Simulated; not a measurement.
# armchair WS2 nanoribbon (N = 6, bare edges): bands by functional and under strain, part 2 of 4

Wanted: the relaxed geometry and the bands of the armchair WS2 nanoribbon (N = 6, bare edges).

DFT PBE, plane waves, PAW; relaxation of a wire's period (the session's first sound run).

So far. Step 2 (The relaxed wire): The cell's length comes to 5.456 Å with no moment.

## Step 3: Bands of the perfect wire

This step: DFT PBE, plane waves, PAW; bands of a perfect wire.

At the relaxed period the bands are computed along the axis; those that cross an energy going forward count the channels that a perfect wire would open there.

input.yaml

```yaml
crystal:
  lattice:
    - [14.95, 0.0, 0.0]
    - [0.0, 10.14, 0.0]
    - [0.0, 0.0, 5.455526091]
  atoms:
    - { symbol: W, position: [0.251249595, 0.5, 0.029913563] }
    - { symbol: W, position: [0.44607178, 0.5, 0.993229381] }
    - { symbol: W, position: [0.667319095, 0.5, 0.011524561] }
    - { symbol: S, position: [0.225835844, 0.656741888, 0.322772893] }
    - { symbol: S, position: [0.225835844, 0.343258112, 0.322772893] }
    - { symbol: S, position: [0.443295463, 0.651729275, 0.334844496] }
    - { symbol: S, position: [0.443295463, 0.348270725, 0.334844496] }
    - { symbol: S, position: [0.657535142, 0.66190339, 0.325048858] }
    - { symbol: S, position: [0.657535142, 0.33809661, 0.325048858] }
    - { symbol: W, position: [0.332680905, 0.5, 0.511524561] }
    - { symbol: W, position: [0.55392822, 0.5, 0.493229381] }
    - { symbol: W, position: [0.748750405, 0.5, 0.529913563] }
    - { symbol: S, position: [0.342464858, 0.66190339, 0.825048858] }
    - { symbol: S, position: [0.342464858, 0.33809661, 0.825048858] }
    - { symbol: S, position: [0.556704537, 0.651729275, 0.834844496] }
    - { symbol: S, position: [0.556704537, 0.348270725, 0.834844496] }
    - { symbol: S, position: [0.774164156, 0.656741888, 0.822772893] }
    - { symbol: S, position: [0.774164156, 0.343258112, 0.822772893] }
kpoints:
  mp_grid: { grid: [1, 1, 15] }
  band_path: { path: ["Γ", Z], npoints: 50 }
scf:
  occupations: { method: fermi_dirac, width: 0.05 }
hamiltonian:
  xc: pbe
output:
  dos: { e_range: [-5, 4] }
  write_potential: true
  write_density: true
  volumetric_format: npy
  elf: true
```

Run with:

```console
dft run input.yaml --threads 4 --pin off --max-ram 16384MiB --backend cpu --events-out ev --progress --plain --runs-dir out
```

Numbers of over 12 decimals in the logs are rounded to 6 here.

The log of the run:

```text
[...]
Crystal: 18 atoms, lattice volume = 827.020 Å³
Basis set: ecut = 420 eV, 16131 PW (Γ)
Bands: 96, of which v1, the nominal top of the filled ones, is band 78 counted from 1 (77 counted from 0)
Symmetry: 4 space group operations
[...]
k-points: 8 of 15 (time reversal used)
[...]
SCF iter   1: F=—  HF=-73140.367605 eV  |F-HF|=—  |Δ(HF+E_count)|=         —  Δρ=7.84e-3  dr2=7.55e-1  ethr=1.77e-3  ⟨swp⟩=8.0  Hψ=3475  notcnv=0  defer=3
[...]
SCF iter  10: F=-73140.314370 eV  HF=-73140.314370 eV  |F-HF|=3.90e-8  |Δ(HF+E_count)|=   4.52e-7  Δρ=2.65e-6  dr2=5.34e-8  ethr=6.41e-11  ⟨swp⟩=10.4  Hψ=2985  notcnv=0
SCF 1 converged in 10 iterations: F = -73140.314370 eV  dr2 = 5.34e-8
[...]
NSCF: frozen V_eff on 51 k-points
WARN: The output density's exchange-correlation potential varies sharply where the density is thin. Do not read a vacuum level from v_tot or v_xc, or from such a field of the output density. On a cell that repeats whose density bears no net charge and no dipole along the vacuum's axis use v_es (v_loc + v_h of the components); under efield.dipole_correction with no amplitude use v_es + v_field, which holds any externa [...]
SCF converged after 10 iterations
Free energy (F): -73140.314370 eV
[...]
Internal energy: -73140.306575 eV  (E = F + TS)
E sigma→0 (E₀):  -73140.310473 eV
Entropy (-TS):   -0.007795 eV (-0.433 meV/atom)
Fermi energy:    1.342246 eV
[...]
--- Band table (eV; the first three rows and the last of 8) ---
  k-point 0: bands = [... 74 lower, 0.4967, 0.5701, 0.7976, 1.1586, 1.4996, 1.5948, 1.7508, 1.8303, ... 14 higher]
  k-point 1: bands = [... 74 lower, 0.4945, 0.5773, 0.8102, 1.1553, 1.5339, 1.6167, 1.7460, 1.8332, ... 14 higher]
  k-point 2: bands = [... 74 lower, 0.4903, 0.5979, 0.8313, 1.1293, 1.6349, 1.6953, 1.7340, 1.8400, ... 14 higher]
  k-point 7: bands = [... 74 lower, 0.5804, 0.6145, 0.8743, 0.8766, 1.7665, 1.7926, 2.1382, 2.1650, ... 14 higher]
```

The job ended after 64 s (4 threads of Intel Xeon Platinum 8488C (Sapphire Rapids), shared host; peak memory 3.5 GiB; 4.1 min of CPU time).

This step gave:

* energy at zero smearing: -73140.3105 eV
* band gap: 0.3410 eV

Electronic bands along the path, in eV, zero at the Fermi level:

```
  point  band 75  band 76  band 77  band 78  band 79  band 80  band 81  band 82
      Γ    -0.85    -0.77    -0.54    -0.18     0.16     0.25     0.41     0.49
halfway    -0.85    -0.70    -0.49    -0.32     0.37     0.50     0.57     0.61
      Z    -0.74    -0.74    -0.47    -0.47     0.44     0.44     0.80     0.80
```

Valence density in the cb plane at fractional x = 0.333, with atoms of W and S within 0.2 Å of it. It is the smooth field of the valence electrons, not physical close to the nuclei.

Values in e/Å³, 24 rows by 15 columns, each cell a mean:
```
0.0 0.0 0.0 0.0 0.0 0.0 0.0 0.0 0.0 0.0 0.0 0.0 0.0 0.0 0.0
0.0 0.0 0.0 0.0 0.0 0.0 0.0 0.0 0.0 0.0 0.0 0.0 0.0 0.0 0.0
0.0 0.0 0.0 0.0 0.0 0.0 0.0 0.0 0.0 0.0 0.0 0.0 0.0 0.0 0.0
0.0 0.0 0.0 0.0 0.0 0.0 0.0 0.0 0.0 0.0 0.0 0.0 0.0 0.0 0.0
0.0 0.0 0.0 0.0 0.0 0.0 0.0 0.0 0.0 0.0 0.0 0.1 0.1 0.1 0.1
0.1 0.0 0.0 0.0 0.0 0.0 0.0 0.0 0.0 0.1 0.2 0.4 0.5 0.4 0.2
0.2 0.1 0.0 0.0 0.1 0.1 0.1 0.1 0.1 0.2 0.5 0.9 1.1 1.0 0.6
0.4 0.1 0.1 0.1 0.1 0.1 0.1 0.1 0.1 0.3 0.8 1.0 0.6 0.9 0.9
0.4 0.2 0.1 0.1 0.1 0.2 0.2 0.2 0.3 0.5 0.9 1.1 0.7 0.9 1.0
0.4 0.2 0.1 0.1 0.2 0.3 0.5 0.9 0.9 0.7 0.8 1.0 1.0 1.0 0.7
0.4 0.3 0.2 0.2 0.2 0.6 2.2 4.0 3.8 2.0 0.7 0.5 0.5 0.5 0.4
0.4 0.4 0.3 0.3 0.3 1.2 4.1 4.8 4.9 3.6 1.0 0.3 0.3 0.3 0.4
0.4 0.3 0.3 0.2 0.3 0.9 3.4 4.9 4.9 3.0 0.9 0.4 0.3 0.3 0.4
0.4 0.2 0.2 0.2 0.2 0.4 1.2 2.3 2.3 1.2 0.7 0.7 0.7 0.7 0.5
0.4 0.2 0.1 0.1 0.2 0.2 0.3 0.4 0.5 0.5 0.8 1.1 1.0 1.1 0.9
0.4 0.2 0.1 0.1 0.1 0.1 0.2 0.2 0.2 0.4 0.9 1.0 0.4 0.8 1.0
0.3 0.1 0.1 0.1 0.1 0.1 0.1 0.1 0.1 0.3 0.7 1.0 1.0 1.0 0.8
0.1 0.1 0.0 0.0 0.0 0.0 0.0 0.0 0.0 0.1 0.3 0.6 0.8 0.7 0.4
0.1 0.0 0.0 0.0 0.0 0.0 0.0 0.0 0.0 0.0 0.1 0.2 0.2 0.2 0.1
0.0 0.0 0.0 0.0 0.0 0.0 0.0 0.0 0.0 0.0 0.0 0.0 0.1 0.0 0.0
0.0 0.0 0.0 0.0 0.0 0.0 0.0 0.0 0.0 0.0 0.0 0.0 0.0 0.0 0.0
0.0 0.0 0.0 0.0 0.0 0.0 0.0 0.0 0.0 0.0 0.0 0.0 0.0 0.0 0.0
0.0 0.0 0.0 0.0 0.0 0.0 0.0 0.0 0.0 0.0 0.0 0.0 0.0 0.0 0.0
0.0 0.0 0.0 0.0 0.0 0.0 0.0 0.0 0.0 0.0 0.0 0.0 0.0 0.0 0.0
```
Columns run along c (5.5 Å), rows up along b (10.1 Å). Atoms in or near the plane, at fractional coordinates: W at (0.51, 0.50), S at (0.83, 0.66), S at (0.83, 0.34).

Electrostatic potential energy in the cb plane at fractional x = 0.333, with atoms of W and S within 0.2 Å of it. With pseudopotentials it is smooth inside the atoms' cores, unlike the true potential.

Ten even steps from '0' (-41 eV) to '9' (7 eV), each cell a mean:
```
999999999999999
999999999999999
999999999999999
999999999999999
999999999999999
999999999998789
899999999973236
899999999841213
899999888851113
899998645674346
888985100167788
788873000047888
888884000057888
889987311467667
899998877762115
899999999841212
899999999851114
999999999986558
999999999999999
999999999999999
999999999999999
999999999999999
999999999999999
999999999999999
```
Columns run along c (5.5 Å; values clipped at the 3rd and 97th percentile), rows up along b (10.1 Å). Atoms in or near the plane, at fractional coordinates: W at (0.51, 0.50), S at (0.83, 0.66), S at (0.83, 0.34).

ELF in the cb plane at fractional x = 0.333, with atoms of W and S within 0.2 Å of it. It is the smooth field of the valence electrons, not physical close to the nuclei.

Ten even steps from '0' (0.00) to '9' (0.93), each cell a mean:
```
000000000000000
000000000000000
000000000001221
000000000024653
200000000158886
500000000379998
610000001589999
720001112686248
620011123686248
521111233478777
433322577535554
455534723632222
444423755633333
432211366456776
621111123587568
720011113785038
610000001688678
610000000489999
400000000269998
100000000046775
000000000013432
000000000000110
000000000000000
000000000000000
```
Columns run along c (5.5 Å), rows up along b (10.1 Å). Atoms in or near the plane, at fractional coordinates: W at (0.51, 0.50), S at (0.83, 0.66), S at (0.83, 0.34).

The gap is 0.341 eV, with spin left out.

## Step 4: Another level of theory, k-mesh 1×1×11

This step: DFT LDA, plane waves, PAW; bands of a perfect wire at the PBE geometry.

The atoms stay at the PBE geometry and the functional changes. At fixed atoms LDA and the gradient-corrected functionals usually give like bands; this run checks that. Against the first PBE run of this kind, the mesh along the wire has 11 points against 15.

Edit input.yaml of step 3 so:

```diff
@@ -25,3 +25,3 @@
 kpoints:
-  mp_grid: { grid: [1, 1, 15] }
+  mp_grid: { grid: [1, 1, 11] }
   band_path: { path: ["Γ", Z], npoints: 50 }
@@ -30,8 +30,2 @@
 hamiltonian:
-  xc: pbe
-output:
-  dos: { e_range: [-5, 4] }
-  write_potential: true
-  write_density: true
-  volumetric_format: npy
-  elf: true
+  xc: lda
```

The log of the run:

```text
[...]
Crystal: 18 atoms, lattice volume = 827.020 Å³
Basis set: ecut = 420 eV, 16131 PW (Γ)
Bands: 96, of which v1, the nominal top of the filled ones, is band 78 counted from 1 (77 counted from 0)
Symmetry: 4 space group operations
[...]
k-points: 6 of 11 (time reversal used)
[...]
SCF iter   1: F=—  HF=-71219.428921 eV  |F-HF|=—  |Δ(HF+E_count)|=         —  Δρ=8.72e-3  dr2=1.07e0  ethr=1.77e-3  ⟨swp⟩=7.7  Hψ=2602  notcnv=0  defer=4
[...]
SCF iter  10: F=-71219.287154 eV  HF=-71219.287154 eV  |F-HF|=5.21e-9  |Δ(HF+E_count)|=   1.27e-8  Δρ=1.23e-6  dr2=1.08e-8  ethr=6.41e-11  ⟨swp⟩=11.2  Hψ=1818  notcnv=0
SCF 1 converged in 10 iterations: F = -71219.287154 eV  dr2 = 1.08e-8
[...]
SCF converged after 10 iterations
Free energy (F): -71219.287154 eV
[...]
Internal energy: -71219.274989 eV  (E = F + TS)
E sigma→0 (E₀):  -71219.281071 eV
Entropy (-TS):   -0.012165 eV (-0.676 meV/atom)
Fermi energy:    1.075514 eV
[...]
--- Band table (eV; the first three rows and the last of 6) ---
  k-point 0: bands = [... 74 lower, 0.2850, 0.3582, 0.5646, 0.9137, 1.2061, 1.3024, 1.4510, 1.5292, ... 14 higher]
  k-point 1: bands = [... 74 lower, 0.2823, 0.3727, 0.5859, 0.9108, 1.2700, 1.3423, 1.4401, 1.5329, ... 14 higher]
  k-point 2: bands = [... 74 lower, 0.2800, 0.4108, 0.6092, 0.8580, 1.4165, 1.4508, 1.4929, 1.5392, ... 14 higher]
  k-point 5: bands = [... 74 lower, 0.3690, 0.4168, 0.6450, 0.6503, 1.4492, 1.4870, 1.8838, 1.9188, ... 14 higher]
```

Wall time 52 s (4 threads); peak memory 3.3 GiB.

Numbers from this step:

- energy at zero smearing: -71219.2811 eV
- band gap: 0.2915 eV

Electronic bands along the path, in eV, zero at the Fermi level:

```
  point  band 75  band 76  band 77  band 78  band 79  band 80  band 81  band 82
      Γ    -0.79    -0.72    -0.51    -0.16     0.13     0.23     0.38     0.45
halfway    -0.79    -0.64    -0.45    -0.28     0.33     0.46     0.55     0.58
      Z    -0.68    -0.68    -0.43    -0.43     0.39     0.39     0.82     0.82
```

The gap is 0.291 eV, against 0.341 eV under PBE at the relaxed period.

## Step 5: Another level of theory, k-mesh 1×1×11 (run 2)

This step: DFT PBEsol, plane waves, PAW; bands of a perfect wire at the PBE geometry.

The atoms stay at the PBE geometry and the functional changes. At fixed atoms LDA and the gradient-corrected functionals usually give like bands; this run checks that. Against the first PBE run of this kind, the mesh along the wire has 11 points against 15.

Edit input.yaml of step 4 so:

```diff
@@ -30,2 +30,2 @@
 hamiltonian:
-  xc: lda
+  xc: pbesol
```

The log of the run:

```text
[...]
Crystal: 18 atoms, lattice volume = 827.020 Å³
Basis set: ecut = 420 eV, 16131 PW (Γ)
Bands: 96, of which v1, the nominal top of the filled ones, is band 78 counted from 1 (77 counted from 0)
Symmetry: 4 space group operations
[...]
k-points: 6 of 11 (time reversal used)
[...]
--- Band table (eV; the first three rows and the last of 6) ---
  k-point 0: bands = [... 74 lower, 0.4550, 0.5289, 0.7439, 1.1045, 1.4261, 1.5223, 1.6676, 1.7477, ... 14 higher]
  k-point 1: bands = [... 74 lower, 0.4514, 0.5427, 0.7649, 1.0972, 1.4909, 1.5646, 1.6581, 1.7525, ... 14 higher]
  k-point 2: bands = [... 74 lower, 0.4471, 0.5786, 0.7884, 1.0386, 1.6380, 1.6725, 1.7174, 1.7611, ... 14 higher]
  k-point 5: bands = [... 74 lower, 0.5336, 0.5812, 0.8197, 0.8236, 1.6744, 1.7112, 2.0800, 2.1150, ... 14 higher]
[key lines of the parts left out:]
SCF converged after 10 iterations
Free energy (F): -72164.894507 eV
Fermi energy:    1.278875 eV
```

It took 50 s on 4 threads; peak memory 3.3 GiB.

The electronic bands at the labelled points (eV, zero at the Fermi level):

```
  point  band 75  band 76  band 77  band 78  band 79  band 80  band 81  band 82
      Γ    -0.82    -0.75    -0.53    -0.17     0.15     0.24     0.39     0.47
halfway    -0.83    -0.67    -0.48    -0.31     0.35     0.48     0.57     0.60
      Z    -0.72    -0.72    -0.46    -0.46     0.41     0.41     0.81     0.81
```

The gap is 0.322 eV, against 0.341 eV under PBE at the relaxed period.

## Step 6: Another level of theory, cutoff 500 eV, k-mesh 1×1×11

This step: DFT r2SCAN, plane waves, PAW; bands of a perfect wire at the PBE geometry.

The atoms stay at the PBE geometry and the functional changes. r2SCAN also reads the kinetic-energy density; it often gives larger moments and wider gaps than PBE, at a higher cost. Against the first PBE run of this kind, the cutoff is 500 eV against 420 and the mesh along the wire has 11 points against 15.

Edit input.yaml of step 5 so:

```diff
@@ -30,2 +30,2 @@
 hamiltonian:
-  xc: pbesol
+  xc: r2scan
```

The log of the run:

```text
[...]
Crystal: 18 atoms, lattice volume = 827.020 Å³
Basis set: ecut = 500 eV, 20901 PW (Γ), exchange–correlation on 480×300×160 points (64 copies of the dense FFT grid, shifted against one another)
Bands: 96, of which v1, the nominal top of the filled ones, is band 78 counted from 1 (77 counted from 0)
Symmetry: 4 space group operations
[...]
k-points: 6 of 11 (time reversal used)
[...]
--- Band table (eV; the first three rows and the last of 6) ---
  k-point 0: bands = [... 74 lower, 0.2936, 0.3686, 0.5938, 0.9753, 1.5068, 1.5855, 1.7885, 1.8738, ... 14 higher]
  k-point 1: bands = [... 74 lower, 0.2889, 0.3812, 0.6125, 0.9572, 1.5706, 1.6355, 1.7828, 1.8814, ... 14 higher]
  k-point 2: bands = [... 74 lower, 0.2825, 0.4126, 0.6388, 0.8911, 1.7461, 1.7723, 1.7916, 1.8958, ... 14 higher]
  k-point 5: bands = [... 74 lower, 0.3664, 0.4119, 0.6822, 0.6849, 1.8227, 1.8578, 2.0717, 2.1086, ... 14 higher]
[key lines of the parts left out:]
SCF converged after 12 iterations
Free energy (F): -73260.868381 eV
Fermi energy:    1.250186 eV
```

Run time: 91 s. Hardware: 4 threads; peak memory 5.1 GiB.

The gap is 0.532 eV, against 0.341 eV under PBE at the relaxed period.

## Step 7: Comparing the runs

Times are for 4 threads of Intel Xeon Platinum 8488C (Sapphire Rapids), shared host. Results by setting:

```
no.   level  band gap (eV)  time  memory (GiB)
  1     LDA         0.2915  52 s           3.3
  2  PBEsol         0.3215  50 s           3.3
  3  r2SCAN         0.5315  91 s           5.1
```

## Step 8: Two-component spinors, k-mesh 1×1×10

This step: DFT PBE, plane waves, fully relativistic PAW; bands of a perfect wire with spin-orbit coupling.

Spin-orbit coupling mixes the spins and splits bands that cross or touch without it, so it can open or close channels. Fully relativistic datasets take the place of the scalar ones. Against the first PBE run of this kind, the mesh along the wire has 10 points against 15.

Edit input.yaml of step 6 so:

```diff
@@ -25,3 +25,3 @@
 kpoints:
-  mp_grid: { grid: [1, 1, 11] }
+  mp_grid: { grid: [1, 1, 10] }
   band_path: { path: ["Γ", Z], npoints: 50 }
@@ -30,2 +30,6 @@
 hamiltonian:
-  xc: r2scan
+  xc: pbe
+  pseudopotentials: { kind: paw_fr }
+magnetization:
+  noncollinear: true
+  spin_orbit: true
```

The log of the run:

```text
[...]
non-collinear run that drives no moment, with spin-orbit: no starting moment large enough to seed its density (crystal.atoms[].spin), no starting occupations that ask for one, no magnetisation constraint and no magnetic field, so the semilocal B_xc is pinned to zero
Crystal: 18 atoms, lattice volume = 827.020 Å³
Basis set: ecut = 420 eV, 16131 PW (Γ)
[...]
k-point 0: bands = [... 152 lower, 0.7972, 0.7972, 1.1728, 1.1728, 1.5196, 1.5196, 1.5959, 1.5959, ... 32 higher]
  k-point 1: bands = [... 152 lower, 0.8181, 0.8181, 1.1582, 1.1582, 1.5675, 1.5675, 1.6617, 1.6617, ... 32 higher]
  k-point 2: bands = [... 152 lower, 0.8429, 0.8429, 1.0781, 1.0781, 1.6733, 1.6733, 1.7643, 1.7643, ... 32 higher]
  k-point 5: bands = [... 152 lower, 0.8683, 0.8683, 0.8683, 0.8683, 1.7606, 1.7606, 1.7606, 1.7606, ... 32 higher]
[key lines of the parts left out:]
SCF converged after 14 iterations
Magnetization: |M| = 0.0000 μB,  M = (+0.0000, +0.0000, +0.0000) μB
Free energy (F): -73288.079241 eV
Fermi energy:    1.351183 eV
```

The job ended after 9.7 min (4 threads; peak memory 11 GiB).

This step gave:

```
energy at zero smearing : -73288.0751 eV
band gap                : 0.3468 eV
```

The gap is 0.347 eV, against 0.341 eV under PBE at the relaxed period, with no moment.

(Continued in part 3 of 4.)

[Logs are printed without paths, hosts, clocks, repeated set-up lines and the standing remarks that a program may print on its own settings, such as how far it seeks lower states.]

[Hosts, paths, dates, database ids (printed as entryN), source tags and the programs' standing remarks are cut or masked in the printed files.]
